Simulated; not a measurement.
HfRh3 (AuCu3-type structure)

**The experiment.** The Crystallography Open Database holds a cell as deposited of cubic HfRh3 (space group Pm-3m), temperature not stated (1959): a = 3.911 Å, 14.96 Å³/atom.

Computed with an electronic-structure code (plane waves, PAW, 420 eV cutoff): PBE, scalar-relativistic, no spin polarisation, 10×10×10 k-mesh, Gaussian smearing of 0.05 eV. The datasets are the program's generated set soft_2.

```xyz
4
Lattice="3.9457 0.0000 0.0000 0.0000 3.9457 0.0000 0.0000 0.0000 3.9457" Properties=species:S:1:pos:R:3 pbc="T T T"
Hf    0.0000    0.0000    0.0000
Rh    0.0000    1.9728    1.9728
Rh    1.9728    1.9728    0.0000
Rh    1.9728    0.0000    1.9728
```

The start was a prototype's sites filled with these elements; the Crystallography Open Database holds the compound in this structure.

The geometry was relaxed with PBE and stays fixed; the gap of the first row includes a band path, the others are on their meshes. A negative pressure means that the level wants a smaller cell.

| level | k-mesh | gap (eV) | P (GPa) | f electrons (Löwdin) | rough cost (core-min) |
| --- | --- | --- | --- | --- | --- |
| PBE | 10×10×10 | metal | 0.0 | 14.00 | – |

Task: And under HSE06 (6×6×6): gap, pressure?

Result: Gap zero (metallic), pressure -7.1 GPa; cost of the order of 2.1 core-minutes.

Task: What do the gap and the pressure become under LDA (10×10×10)?

Result: Gap zero (metallic), pressure -14.4 GPa; cost roughly 7 core-seconds.

Task: Give the gap and the pressure for PBEsol (10×10×10).

Result: Gap zero (metallic), pressure -8.8 GPa; cost roughly 7 core-seconds.

Task: What do the gap and the pressure become under PBE with spin–orbit coupling (10×10×10)?

Result: Gap zero (metallic), pressure -0.1 GPa; cost about 60 core-seconds.

Task: What do the gap and the pressure become under r²SCAN (10×10×10, 500 eV)?

Result: Gap zero (metallic), pressure -5.2 GPa; cost about 14 core-seconds.

**Why the levels differ.**

To first order a pressure P at this geometry moves the equilibrium volume by ΔV/V ≈ P/B0, with B0 = 219 GPa from PBE's equation of state: r²SCAN −5.25/219.0 = −2.4 %, about 15.0 Å³/atom; PBEsol −8.83/219.0 = −4.0 %, about 14.7 Å³/atom; LDA −14.36/219.0 = −6.6 %, about 14.4 Å³/atom; HSE06 −7.14/219.0 = −3.3 %, about 14.9 Å³/atom (from 15.36). These are estimates, not relaxations, and those over 6 % overshoot where the cell shrinks, since it stiffens.

The database's cell has 14.96 Å³/atom; among these estimates r²SCAN comes closest.

The pressures rise from LDA over PBEsol to PBE. The gradient terms favour an uneven density and so weaken the binding; PBEsol's are smaller than PBE's, and LDA has none.

**Against experiment.** PBE gives 3.946 Å and 15.36 Å³/atom, +2.7 % in volume (+0.9 % in length) from the database's cell. PBE usually overestimates volumes by a few per cent. Spin–orbit coupling, left out, also moves the volume of such heavy elements' compounds.

The hybrid's mesh is coarser. The hybrid's pressure is less tightly converged. Pressures are a third of the stress tensor's trace; costs are rough, on shared cores.

HfRh3 is metallic at every level, as it must be without spin polarisation: the primitive cell holds an odd number of valence electrons, so at least one doubly degenerate band stays partly filled. The zero gap is therefore no test of the functionals. Cohesion in such early–late transition-metal compounds comes largely from mixing between the Hf 5d and Rh 4d states, which fills bonding combinations and fits the large bulk modulus of 219 GPa. The filled Hf 4f shell is core-like and takes little part.

Spin–orbit coupling changes the pressure by only -0.1 GPa, so it can't account for PBE's oversized cell. Its effect on bonding probably largely averages out over the broad d bands. The other functionals all favour a smaller volume, which points to PBE's description of exchange and correlation as the main source of the excess. The small difference between the r²SCAN and HSE06 volume estimates doesn't establish a ranking, since thermal expansion or a slight departure from ideal composition in the sample could matter as much.

Hardware for the timed runs behind this: 2 threads of Arm Neoverse V2 (where recorded). Some hosts were shared, and the program was a development build.
